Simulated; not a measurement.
**BeH2O2: Quadrupolar parameters**

The cell is an entry of the Crystallography Open Database (COD), ions relaxed with PBE at fixed cell.

Space group P2_12_12_1 (No. 19); a = 4.5300, b = 4.6210, c = 7.0480 Å.

| site | Wyckoff | site symmetry | x | y | z |
| --- | --- | --- | --- | --- | --- |
| Be | 4a | 1 | 0.0424 | 0.6926 | 0.6260 |
| H5 | 4a | 1 | 0.2768 | 0.0911 | 0.5789 |
| H9 | 4a | 1 | 0.3537 | 0.4117 | 0.7850 |
| O13 | 4a | 1 | 0.1720 | 0.1135 | 0.0560 |
| O17 | 4a | 1 | 0.1566 | 0.3943 | 0.7260 |

One atom of each set is listed.

The numbers come from a DFT calculation (r2SCAN, plane waves and PAW, scalar-relativistic, 500 eV cutoff, Γ-centred 5×5×3 k-points, Fermi–Dirac smearing 0.02 eV).

Conventions: |V_zz| ≥ |V_yy| ≥ |V_xx|, η = (V_xx − V_yy)/V_zz, C_Q = eQV_zz/h. ν_Q = 3|C_Q|/[2I(2I − 1)].

9Be: I = 3/2, Q = 52.88 mb; 2H: I = 1, Q = 2.858 mb; 17O: I = 5/2, Q = -25.58 mb. Quadrupole moments are those of Pyykkö's year-2017 table.

Problem. Which values are expected at the nuclei?

Solution. 

| site | atoms | first shell | C_Q (MHz) | η | ν_Q (MHz) |
| --- | --- | --- | --- | --- | --- |
| Be | 4 | 4 O at 1.63–1.66 Å | 0.077 | 0.77 | 0.038 |
| H5 | 4 | 1 O at 0.99 Å; also 1 O at 1.83 Å | 0.228 | 0.05 | 0.341 |
| H9 | 4 | 1 O at 0.99 Å; also 1 O at 1.83 Å | 0.224 | 0.05 | 0.336 |
| O13 | 4 | 1 H at 0.99 Å, 2 Be at 1.65 Å; also 1 H at 1.83 Å | -6.43 | 0.49 | 0.965 |
| O17 | 4 | 1 H at 0.99 Å, 2 Be at 1.63–1.66 Å; also 1 H at 1.83 Å | -6.40 | 0.46 | 0.960 |

At H5 and H9 V_zz points along its bond to O (within 2°) in each case. At O13 and O17 V_zz points along its shortest bond, to H (within 4°) in each case.

The largest force is 0.4 eV/Å, so the atoms aren't at the calculated equilibrium and relaxing them would move these values. The entry's hydrogen positions were far off; the other atoms hardly move on relaxation.

Cost: the run behind this (20 atoms in its input) needed 22 s of wall time on one thread of Intel Xeon Platinum 8488C (Sapphire Rapids). The command was `dft run input.yaml --threads 1 --pin off --max-ram 2560MiB --backend cpu --events-out ev --progress --plain --runs-dir out`. The host was shared with other jobs. The program was a development build.
